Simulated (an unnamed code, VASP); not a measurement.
# C (twisted graphene monolayer on bilayer, 21.79 deg) in two plane-wave programs, part 2 of 3

One calculation is typed for both programs; each brings its own data sets. How far apart do they land? The cell is taken from a series of runs on this material, whose earlier steps may have relaxed, scaled, displaced or heated it; both programs get it as it stands.

VASP 6.6.1 and the unnamed code.

So far: The structure; the unnamed code: single point, LDA.

## 3. VASP: single point, LDA

Level of this step: LDA; plane waves and PAW (C) (VASP).

The same cell, functional (in two slightly different forms), mesh and smearing now go to VASP, with its own data sets.

Lines of VASP's logs that name or quote its potential files are left out.

File INCAR:

```
SYSTEM = C
PREC = Accurate
ENCUT = 520
EDIFF = 1E-06
NELM = 120
ISMEAR = 0
SIGMA = 0.05
LREAL = .FALSE.
ALGO = Normal
GGA = PW92
NBANDS = 80
LORBIT = 11
LWAVE = .FALSE.
LCHARG = .FALSE.
ISIF = 2
LASPH = .TRUE.
GGA_COMPAT = .FALSE.
KPAR = 2
```

File POSCAR:

```
C
1.0
    6.5085000000      0.0000000000      0.0000000000
   -3.2542500000      5.6365300000      0.0000000000
    0.0000000000      0.0000000000     20.6900000000
C
28
Direct
    0.1904800000      0.2381000000      0.3390900000
    0.2381000000      0.0476200000      0.3392500000
    0.3333333333      0.6666666667      0.3390900000
    0.3809500000      0.4761900000      0.3392400000
    0.4761900000      0.0952400000      0.3390900000
    0.5238100000      0.9047600000      0.3392400000
    0.6190500000      0.5238100000      0.3390900000
    0.6666666667      0.3333333333      0.3392500000
    0.7619000000      0.9523800000      0.3390900000
    0.8095200000      0.7619000000      0.3392500000
    0.9047600000      0.3809500000      0.3390900000
    0.9523800000      0.1904800000      0.3392500000
    0.0476200000      0.8095200000      0.3390900000
    0.0952400000      0.6190500000      0.3392400000
    0.3809300000      0.4761700000      0.4966500000
    0.4285700000      0.2857000000      0.4967300000
    0.5238300000      0.9047600000      0.4966500000
    0.5714166667      0.7142833333      0.4968100000
    0.6666666667      0.3333333333      0.4965200000
    0.7143000000      0.1428700000      0.4967300000
    0.8095200000      0.7619100000      0.4966400000
    0.8571300000      0.5714300000      0.4967300000
    0.9523900000      0.1904800000      0.4966400000
    0.0000000000      0.0000000000      0.4968400000
    0.0952400000      0.6190700000      0.4966500000
    0.1428666667      0.4285833333      0.4968100000
    0.2380900000      0.0476100000      0.4966400000
    0.2857166667      0.8571333333      0.4968100000
```

File KPOINTS:

```
Automatic mesh
0
Gamma
3 3 1
0 0 0
```

The projector-augmented-wave data sets are C (LDA family, release 64).

On the command line:

```bash
$ mpirun -np 8 vasp_std
```

Numbers of over 12 decimals in the logs are rounded to 6 here.

Log:

```text
[banner, memory and clock lines left out]
running    8 mpi-ranks, on    1 nodes
 distrk:  each k-point on    4 cores,    2 groups
 distr:  one band on    1 cores,    4 groups

 POSCAR found type information on POSCAR C
 POSCAR found :  1 types and      28 ions
|                                                                             |
|           W    W    AA    RRRRR   N    N  II  N    N   GGGG   !!!           |
|           W    W   A  A   R    R  NN   N  II  NN   N  G    G  !!!           |
|           W    W  A    A  R    R  N N  N  II  N N  N  G       !!!           |
|           W WW W  AAAAAA  RRRRR   N  N N  II  N  N N  G  GGG   !            |
|           WW  WW  A    A  R   R   N   NN  II  N   NN  G    G                |
|           W    W  A    A  R    R  N    N  II  N    N   GGGG   !!!           |
|                                                                             |
|     For optimal performance we recommend to set                             |
|       NCORE = 2 up to number-of-cores-per-socket                            |
|     NCORE specifies how many cores store one orbital (NPAR=cpu/NCORE).      |
|     This setting can greatly improve the performance of VASP for DFT.       |
|     The default, NCORE=1 might be grossly inefficient on modern             |
|     multi-core architectures or massively parallel machines. Do your        |
|     Unfortunately you need to use the default for GW and RPA                |
|     calculations (for HF NCORE is supported but not extensively tested      |
|     yet).                                                                   |
|                                                                             |

|                                                                             |
|               ----> ADVICE to this user running VASP <----                  |
|                                                                             |
|     You have a (more or less) 'large supercell' and for larger cells it     |
|     might be more efficient to use real-space projection operators.         |
|     Therefore, try LREAL= Auto in the INCAR file.                           |
|     Mind: For very accurate calculation, you might also keep the            |
|     reciprocal projection scheme (i.e. LREAL=.FALSE.).                      |
|                                                                             |

|                                                                             |
|               ----> ADVICE to this user running VASP <----                  |
|                                                                             |
|     You enforced a specific xc type in the INCAR file but a different       |
|     [... a line on the potential file left out ...]
|     I HOPE YOU KNOW WHAT YOU ARE DOING!                                     |
|                                                                             |

 LDA part: xc-table for (Slater(with rela. corr.)+PW92), standard interpolation
 POSCAR, INCAR and KPOINTS ok, starting setup
 FFT: planning ... GRIDC
 FFT: planning ... GRID_SOFT
 FFT: planning ... GRID
 WAVECAR not read
 entering main loop
       N       E                     dE             d eps       ncg     rms          rms(c)
DAV:   1     0.927211102711E+03    0.92721E+03   -0.46410E+04   480   0.113E+03
DAV:   2    -0.155801525798E+03   -0.10830E+04   -0.10302E+04   704   0.287E+02
DAV:   3    -0.298106306063E+03   -0.14230E+03   -0.14138E+03   592   0.105E+02
DAV:   4    -0.302634241404E+03   -0.45279E+01   -0.45099E+01   632   0.229E+01
DAV:   5    -0.302771096484E+03   -0.13686E+00   -0.13674E+00   664   0.342E+00    0.244E+01
DAV:   6    -0.287967614401E+03    0.14803E+02   -0.15089E+01   560   0.106E+01    0.139E+01
DAV:   7    -0.282995516248E+03    0.49721E+01   -0.17907E+01   560   0.114E+01    0.349E+00
DAV:   8    -0.282916695558E+03    0.78821E-01   -0.67327E-01   560   0.240E+00    0.403E-01
DAV:   9    -0.282906796108E+03    0.98994E-02   -0.49989E-02   592   0.668E-01    0.273E-01
DAV:  10    -0.282903504849E+03    0.32913E-02   -0.27593E-03   592   0.384E-01    0.360E-01
DAV:  11    -0.282893751087E+03    0.97538E-02   -0.95190E-03   536   0.349E-01    0.178E-01
DAV:  12    -0.282893796106E+03   -0.45019E-04   -0.95109E-03   544   0.223E-01    0.950E-02
DAV:  13    -0.282898491399E+03   -0.46953E-02   -0.12960E-03   576   0.984E-02    0.490E-02
DAV:  14    -0.282901163760E+03   -0.26724E-02   -0.31607E-04   544   0.465E-02    0.294E-02
DAV:  15    -0.282903616658E+03   -0.24529E-02   -0.21246E-04   528   0.330E-02    0.176E-02
DAV:  16    -0.282904587453E+03   -0.97079E-03   -0.48543E-05   504   0.160E-02    0.855E-03
DAV:  17    -0.282905135442E+03   -0.54799E-03   -0.38295E-05   464   0.117E-02    0.453E-03
DAV:  18    -0.282905326324E+03   -0.19088E-03   -0.12020E-05   464   0.699E-03    0.249E-03
DAV:  19    -0.282905403960E+03   -0.77635E-04   -0.23704E-06   432   0.302E-03    0.172E-03
DAV:  20    -0.282905488184E+03   -0.84225E-04   -0.27423E-06   432   0.277E-03    0.187E-03
DAV:  21    -0.282905510179E+03   -0.21995E-04   -0.15732E-07   336   0.119E-03    0.444E-04
DAV:  22    -0.282905517655E+03   -0.74754E-05   -0.50082E-08   336   0.619E-04    0.244E-04
DAV:  23    -0.282905519964E+03   -0.23092E-05   -0.23495E-08   336   0.425E-04    0.934E-05
DAV:  24    -0.282905520363E+03   -0.39947E-06   -0.43627E-09   344   0.220E-04
   1 F= -.28290552E+03 E0= -.28289925E+03  d E =-.125375E-01
```

Hardware: 8 MPI ranks of Intel Xeon 6975P-C (Granite Rapids), shared host.

From OUTCAR (step 3):

```text
ion  position               nearest neighbor table
   1  0.190  0.238  0.339-   4 1.42  12 1.42   2 1.42
   2  0.238  0.048  0.339-   5 1.42   1 1.42  13 1.42
   3  0.333  0.667  0.339-  14 1.42   4 1.42   6 1.42
   4  0.381  0.476  0.339-   1 1.42   3 1.42   7 1.42
   5  0.476  0.095  0.339-   2 1.42   8 1.42   6 1.42
   6  0.524  0.905  0.339-   9 1.42   3 1.42   5 1.42
   7  0.619  0.524  0.339-  10 1.42   8 1.42   4 1.42
   8  0.667  0.333  0.339-  11 1.42   7 1.42   5 1.42
   9  0.762  0.952  0.339-   6 1.42  10 1.42  12 1.42
  10  0.810  0.762  0.339-   7 1.42  13 1.42   9 1.42
  11  0.905  0.381  0.339-  12 1.42   8 1.42  14 1.42
  12  0.952  0.190  0.339-  11 1.42   1 1.42   9 1.42
  13  0.048  0.810  0.339-  14 1.42  10 1.42   2 1.42
  14  0.095  0.619  0.339-  13 1.42   3 1.42  11 1.42
  15  0.381  0.476  0.497-  26 1.42  16 1.42  18 1.42
  16  0.429  0.286  0.497-  19 1.42  27 1.42  15 1.42
  17  0.524  0.905  0.497-  18 1.42  20 1.42  28 1.42
  18  0.571  0.714  0.497-  17 1.42  21 1.42  15 1.42
  19  0.667  0.333  0.497-  16 1.42  20 1.42  22 1.42
  20  0.714  0.143  0.497-  19 1.42  23 1.42  17 1.42
  21  0.810  0.762  0.497-  22 1.42  24 1.42  18 1.42
  22  0.857  0.571  0.497-  19 1.42  21 1.42  25 1.42
  23  0.952  0.190  0.497-  20 1.42  24 1.42  26 1.42
  24  0.000  0.000  0.497-  27 1.42  23 1.42  21 1.42
  25  0.095  0.619  0.497-  28 1.42  22 1.42  26 1.42
  26  0.143  0.429  0.497-  15 1.42  23 1.42  25 1.42
  27  0.238  0.048  0.497-  16 1.42  24 1.42  28 1.42
  28  0.286  0.857  0.497-  25 1.42  27 1.42  17 1.42

  LATTYP: Found a hexagonal cell.
 ALAT       =     6.5085000000
 C/A-ratio  =     3.1789198740

 Subroutine GETGRP returns: Found  3 space group operations
 (whereof  3 operations were pure point group operations)

The static configuration has the point symmetry C_3 .

 Found      3 irreducible k-points:

   k-points           NKPTS =      3   k-points in BZ     NKDIM =      3   number of bands    NBANDS=     80

   dimension x,y,z NGX =    48 NGY =   48 NGZ =  160
   dimension x,y,z NGXF=    96 NGYF=   96 NGZF=  320

   ENCUT  =  520.0 eV  38.22 Ry    6.18 a.u.  12.10 12.10 38.47*2*pi/ulx,y,z

   NELECT =     112.0000    total number of electrons

 k-points in reciprocal lattice and weights: Automatic mesh
   0.00000000  0.00000000  0.00000000       0.111
   0.33333333  0.00000000  0.00000000       0.667
   0.33333333  0.33333333  0.00000000       0.222

 average (electrostatic) potential at core
       1 -61.1225       2 -61.1448       3 -61.1224       4 -61.1447       5 -61.1224
       6 -61.1447       7 -61.1224       8 -61.1448       9 -61.1225      10 -61.1448
      11 -61.1224      12 -61.1448      13 -61.1225      14 -61.1447      15 -61.1448
      16 -61.1225      17 -61.1448      18 -61.1224      19 -61.1449      20 -61.1225
      21 -61.1447      22 -61.1225      23 -61.1447      24 -61.1225      25 -61.1448
      26 -61.1224      27 -61.1447      28 -61.1224

 E-fermi :  -1.5919

 k-point     1 :       0.0000    0.0000    0.0000
  band No.  band energies     occupation
    ...
     52      -4.9439      2.00000
     53      -4.6071      2.00000
     54      -4.6071      2.00000
     55      -4.5947      2.00000
     56      -4.5947      2.00000
     57       1.9550      0.00000
     58       2.1714      0.00000
     59       2.1714      0.00000
     60       2.1714      0.00000
     61       2.1721      0.00000
    ...

 k-point     2 :       0.3333    0.0000    0.0000
  band No.  band energies     occupation
    ...
     52      -4.3305      2.00000
     53      -3.9129      2.00000
     54      -3.5495      2.00000
     55      -3.5090      2.00000
     56      -3.0358      2.00000
     57      -0.2341      0.00000
     58       0.0145      0.00000
     59       0.2147      0.00000
     60       0.5597      0.00000
     61       0.7427      0.00000
    ...

 k-point     3 :       0.3333    0.3333    0.0000
  band No.  band energies     occupation
    ...
     53      -4.0454      2.00000
     54      -4.0454      2.00000
     55      -1.9905      2.00000
     56      -1.5919      1.00002
     57      -1.5919      0.99998
     58      -1.1649      0.00000
     59       0.5937      0.00000
     60       0.5940      0.00000
     61       0.5943      0.00000
     62       1.1397      0.00000
    ...

  Total      -10.5839611    -10.5839749     -0.2972994      0.0000000      0.0000000      0.0000000
  in kB      -22.3411537    -22.3411827     -0.6275545      0.0000000      0.0000000      0.0000000
  external PRESSURE =     -15.1032969 kB  Pullay stress =       0.0000000 kB

  energy-cutoff  :      520.00
  volume of cell :      759.02
      direct lattice vectors                 reciprocal lattice vectors
     6.508500000  0.000000000  0.000000000     0.153645233  0.088707059  0.000000000
    -3.254250000  5.636530000  0.000000000     0.000000000  0.177414118  0.000000000
     0.000000000  0.000000000 20.690000000     0.000000000  0.000000000  0.048332528

 POSITION                                       TOTAL-FORCE (eV/Angst)
 -----------------------------------------------------------------------------------
      0.46490      1.34206      7.01577        -0.000716     -0.001684      0.028142
      1.39471      0.26841      7.01908        -0.001798     -0.000370     -0.024273
     -0.00000      3.75769      7.01577         0.000000      0.000000      0.025259
      0.92977      2.68406      7.01888         0.001204      0.000573     -0.021350
      2.78935      0.53682      7.01577         0.001078     -0.000837      0.027614
      0.46490      5.09971      7.01888        -0.001098      0.000756     -0.021350
      2.32448      2.95247      7.01577        -0.001264     -0.000515      0.027614
      3.25425      1.87884      7.01908         0.000000      0.000000     -0.024336
      1.85954      5.36812      7.01577         0.001816      0.000222      0.028142
      2.78935      4.29447      7.01908         0.000579      0.001742     -0.024273
      4.64892      2.14724      7.01577         0.000186      0.001352      0.027614
      5.57870      1.07365      7.01908         0.001219     -0.001372     -0.024273
     -2.32445      4.56288      7.01577        -0.001101      0.001462      0.028142
     -1.39467      3.48929      7.01888        -0.000106     -0.001329     -0.021350
      0.92971      2.68395     10.27569         0.005246      0.004969      0.017867
      1.85961      1.61036     10.27734        -0.003216      0.001592     -0.021453
      0.46503      5.09971     10.27569        -0.006927      0.002059      0.017867
      1.39461      4.02608     10.27900         0.004284     -0.002916     -0.028144
      3.25425      1.87884     10.27300         0.000000      0.000000      0.032663
      4.18409      0.80529     10.27734         0.000230     -0.003581     -0.021453
      2.78932      4.29453     10.27548        -0.001267     -0.001922      0.022522
      3.71905      3.22088     10.27734         0.002987      0.001990     -0.021453
      5.57876      1.07365     10.27548        -0.001031      0.002058      0.022522
      0.00000      0.00000     10.27962         0.000000      0.000000     -0.036360
     -1.39474      3.48941     10.27569         0.001680     -0.007028      0.017867
     -0.46487      2.41572     10.27900        -0.004667     -0.002252     -0.028144
      1.39467      0.26836     10.27548         0.002298     -0.000136      0.022522
     -0.92974      4.83126     10.27900         0.000383      0.005168     -0.028144
 -----------------------------------------------------------------------------------
    total drift:                               -0.000000      0.000000     -0.000375

  FREE ENERGIE OF THE ION-ELECTRON SYSTEM (eV)
  ---------------------------------------------------
  free  energy   TOTEN  =      -282.9055203634 eV

  energy  without entropy=     -282.8929828171  energy(sigma->0) =     -282.89925159

 total charge
# of ion       s       p       d       tot
------------------------------------------
    1        0.855   1.799   0.000   2.654
    2        0.856   1.796   0.000   2.652
    3        0.855   1.799   0.000   2.654
    4        0.856   1.796   0.000   2.652
    5        0.855   1.799   0.000   2.654
    6        0.856   1.796   0.000   2.652
    7        0.855   1.799   0.000   2.654
    8        0.856   1.796   0.000   2.652
    9        0.855   1.799   0.000   2.654
   10        0.856   1.796   0.000   2.652
   11        0.855   1.799   0.000   2.654
   12        0.856   1.796   0.000   2.652
   13        0.855   1.799   0.000   2.654
   14        0.856   1.796   0.000   2.652
   15        0.856   1.796   0.000   2.652
   16        0.855   1.799   0.000   2.654
   17        0.856   1.796   0.000   2.652
   18        0.855   1.799   0.000   2.654
   19        0.856   1.796   0.000   2.652
   20        0.855   1.799   0.000   2.654
   21        0.856   1.796   0.000   2.652
   22        0.855   1.799   0.000   2.654
   23        0.856   1.796   0.000   2.652
   24        0.855   1.799   0.000   2.654
   25        0.856   1.796   0.000   2.652
   26        0.855   1.799   0.000   2.654
   27        0.856   1.796   0.000   2.652
   28        0.855   1.799   0.000   2.654
--------------------------------------------------
tot         23.946  50.328   0.000  74.273
```

## 4. Side by side

Known differences besides the potentials themselves: the cutoff is 420 eV in the unnamed code and 520 eV in VASP; VASP's log shows a relativistic correction to its local exchange, the unnamed code's none. Total energies have different zeros and are not compared.

Where the cell holds vacuum, a pressure given here is an average over it and none of the material.

## 5. VASP: single point, PBE with D3(BJ)

With cell and atoms fixed, the geometry can't cause a difference; cores, projectors, grids and the points listed under the comparison can.

Edit INCAR of step 3 so:

```diff
@@ -9,3 +9,4 @@
 ALGO = Normal
-GGA = PW92
+GGA = PE
+IVDW = 12
 NBANDS = 80
```

POSCAR is that of step 3.

KPOINTS is that of step 3.

PAW data sets: C (PBE family, release 64).

On the command line:

```bash
$ mpirun -np 8 vasp_std
```

Log:

```text
[banner, memory and clock lines left out]
running    8 mpi-ranks, on    1 nodes
[...]
[... a notice as in an earlier step ...]

 [... a notice as in an earlier step ...]

 LDA part: xc-table for (Slater+PW92), standard interpolation
 POSCAR, INCAR and KPOINTS ok, starting setup
[...]
entering main loop
       N       E                     dE             d eps       ncg     rms          rms(c)
DAV:   1     0.954410725925E+03    0.95441E+03   -0.46305E+04   480   0.113E+03
DAV:   2    -0.127572381528E+03   -0.10820E+04   -0.10278E+04   720   0.285E+02
DAV:   3    -0.270816497750E+03   -0.14324E+03   -0.14236E+03   584   0.105E+02
DAV:   4    -0.275103059975E+03   -0.42866E+01   -0.42685E+01   632   0.219E+01
[...]
DAV:  22    -0.257796151244E+03   -0.40960E-05   -0.26428E-08   360   0.431E-04    0.155E-04
DAV:  23    -0.257796152518E+03   -0.12735E-05   -0.12172E-08   320   0.287E-04    0.588E-05
DAV:  24    -0.257796152681E+03   -0.16380E-06   -0.36510E-10   376   0.132E-04
   1 F= -.26121962E+03 E0= -.26121335E+03  d E =-.125375E-01
```

OUTCAR, selected parts (step 5):

```text
 Edisp (eV)   -3.42346

  Total       5.81206     5.81207     0.53743     0.00000     0.00000    -0.00000
  in kB      12.26838    12.26840     1.13443     0.00000     0.00000    -0.00000
  external pressure =        8.56 kB  Pullay stress =        0.00 kB

 POSITION                                       TOTAL-FORCE (eV/Angst)
 -----------------------------------------------------------------------------------
      0.46490      1.34206      7.01577        -0.000772     -0.001759      0.009434
      1.39471      0.26841      7.01908        -0.001877     -0.000386     -0.040897
     -0.00000      3.75769      7.01577        -0.000000      0.000000      0.006679
      0.92977      2.68406      7.01888         0.001243      0.000606     -0.038139
      2.78935      0.53682      7.01577         0.001108     -0.000883      0.008854
      0.46490      5.09971      7.01888        -0.001146      0.000774     -0.038139
      2.32448      2.95247      7.01577        -0.001319     -0.000518      0.008854
      3.25425      1.87884      7.01908        -0.000000      0.000000     -0.041110
      1.85954      5.36812      7.01577         0.001910      0.000211      0.009434
      2.78935      4.29447      7.01908         0.000605      0.001818     -0.040897
      4.64892      2.14724      7.01577         0.000211      0.001401      0.008854
      5.57870      1.07365      7.01908         0.001272     -0.001433     -0.040897
     -2.32445      4.56288      7.01577        -0.001138      0.001548      0.009434
     -1.39467      3.48929      7.01888        -0.000097     -0.001380     -0.038139
[...]
-----------------------------------------------------------------------------------
    total drift:                               -0.000000      0.000000     -0.000361

  FREE ENERGIE OF THE ION-ELECTRON SYSTEM (eV)
  ---------------------------------------------------
  free  energy   TOTEN  =      -261.2196171085 eV

  energy  without entropy=     -261.2070795622  energy(sigma->0) =     -261.21334834

[... 2 parts as in an earlier step ...]

[... 1 further part left out ...]
[key lines of the parts left out:]
E-fermi :  -1.3523
```

(Part 2 of 3 ends here.)

[Lines on the potential files, build, host, timing and source positions are cut from VASP's logs without a mark.]

[Logs are printed without paths, hosts, clocks, repeated set-up lines and the standing remarks that a program may print on its own settings, such as how far it seeks lower states.]

[Hosts, paths, dates, database ids (printed as entryN), source tags and the programs' standing remarks are cut or masked in the printed files.]

[VASP runs that did not converge can be left out without a line of their own.]
